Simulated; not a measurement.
This input for TiTe in the zincblende structure was spoiled on purpose:

```yaml
crystal:
  lattice:
    - [0.0, 3.2421371383, 3.2421371383]
    - [3.2421371383, 0.0, 3.2421371383]
    - [3.2421371383, 3.2421371383, 0.0]
  atoms:
    - { symbol: Ti, position: [0.0, 0.0, 0.0], spin: 2.0 }
    - { symbol: Te, position: [0.25, 0.25, 0.25] }
basis:
  ecutwfc: 500
  ecutrho_ratio: 4
kpoints:
  mp_grid: { grid: [10, 10, 10] }
hamiltonian:
  xc: r2scan
scf:
  occupations: { method: gaussian, width: 0.05 }
  max_iter: 3
output:
  forces: true
  stress: true
magnetization:
  spin_polarized: true
```

Launched as:
```sh
dft run input.yaml --threads 2 --pin off --max-ram 2662MiB --backend cpu --events-out ev --progress --plain --runs-dir out
```

Question: What is wrong with it?

Answer: Too few SCF iterations. Against the sound input: scf.max_iter: 3.

What the program printed:

```
SCF iter   1: F=—  HF=-9499.498881 eV  |F-HF|=—  |Δ(HF+E_count)|=         —  Δρ=1.45e-2 (↑1.45e-2 ↓1.25e-2)  dr2=4.05e-1  dr2_τ=3.15e-3  dr2_m=3.74e-2  M=2.000 μB ∫|m|=2.127 μB  β_m=1.00  ethr=1.41e-3  ⟨swp⟩=1.5  Hψ=14693  notcnv=0
Mixer restart at iter 1: flushing history
SCF iter   2: F=—  HF=-9499.724111 eV  |F-HF|=—  |Δ(HF+E_count)|=   2.25e-1  Δρ=1.32e-2 (↑1.32e-2 ↓8.90e-3)  dr2=3.02e-1  dr2_τ=1.97e-3  dr2_m=1.23e-2  M=2.000 μB ∫|m|=2.196 μB  β_m=1.00  ethr=1.41e-3  ⟨swp⟩=2.0  Hψ=5610  notcnv=0  κ⁻¹=1.0e0(r=1)
SCF iter   3: F=—  HF=-9499.875265 eV  |F-HF|=—  |Δ(HF+E_count)|=   1.51e-1  Δρ=1.28e-2 (↑1.28e-2 ↓7.83e-3)  dr2=2.52e-1  dr2_τ=1.62e-3  dr2_m=6.16e-3  M=2.000 μB ∫|m|=2.215 μB  β_m=1.00  ethr=1.08e-3  ⟨swp⟩=2.0  Hψ=6160  notcnv=0  κ⁻¹=1.6e-1(r=2)
```

```
Error: did not converge after 3 iterations: dr2 = 2.52e-1 (threshold 1.00e-7), under the density mixer `broyden`, which `scf.mixing.algorithm: auto` chose by the deck's other keys (type `scf.mixing.algorithm: broyden` to keep it); raise `scf.max_iter`, which need not help a stalled SCF, or adjust the mixing (`scf.mixing`) or, under a smearing, its width (`scf.occupations.width`, in either direction: another width is another result); this SCF holds its density and magnetisation to the symmetry operations that it keeps, and cannot end on a state that breaks one of them: if the state sought breaks one, re-run with `crystal.symmetry.detect: false`, without `crystal.symmetry.time_reversal: true`, on a non-collinear deck whose state breaks time reversal, with `crystal.symmetry.time_reversal: false` beside it (there exact exchange or a DFT+U term alone can polarise the run; a magnetic state wants …
```

The run ended without convergence. Cost: 8.8 s on 2 threads of Arm Neoverse V2, with other jobs on the host, peak memory 0.58 GiB. The run before the change (r²SCAN, 500 eV, 10×10×10 mesh) gave:

```tsv
run	P (GPa)	gap on the mesh (eV)	cell moment (μB)	largest force component (eV/Å)
sound	0.0	0.03	2.00	0.000
```

The two runs also differ in their start: the sound one had the moments 1.83, 0.00 μB typed, and went on from the state of an earlier run.

This is a trial structure; measured cells of the compound in the Crystallography Open Database are in space group P63/mmc.

Of that run: The run wasn't fully tested for a lower electronic state. The moments were started parallel, and the real magnetic order may be another.
